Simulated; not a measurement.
Notes on NbRh$_{3}$

```
CELL_PARAMETERS angstrom
3.83187 0.00000 0.00000
0.00000 3.83187 0.00000
0.00000 0.00000 3.83187
ATOMIC_POSITIONS crystal
Nb 0.00000 0.00000 0.00000
Rh 0.00000 0.50000 0.50000
Rh 0.50000 0.00000 0.50000
Rh 0.50000 0.50000 0.00000
```

The numbers come from plane-wave PAW DFT: PBE, no spin polarisation, 420 eV, 9×9×9 Γ-centred k points, fermi-dirac occupations (width 0.0293 eV). Nothing was relaxed.

Metal or insulator?

It is a metal, with about 2.2 states/eV a cell as the mean within 0.25 eV of the Fermi level, mostly Rh d (78 %).

What do density and ELF say about some of the short contacts?

Nb–Rh at 2.71 Å: least valence density 0.36 e/Å³ and ELF 0.23 there. Rh–Rh at 2.71 Å: least valence density 0.37 e/Å³ and ELF 0.29 there. Both are smooth PAW fields, read partly inside the augmentation spheres.

What does the stress say?

The pressure is 13.1 GPa (compression positive), so with the atoms held at these fractions the cell would first expand.

Give the Bader charges.

Bader charges in e: Nb +1.40, Rh -0.47. In the mean Nb gives up most and Rh takes most.

Origin: a known structure type with other elements, at an estimated volume, so it need not be a known compound.

Cost: the run behind this (4 atoms in its input) took 23 s (wall time) on one thread (processor not recorded). The program was a development build.
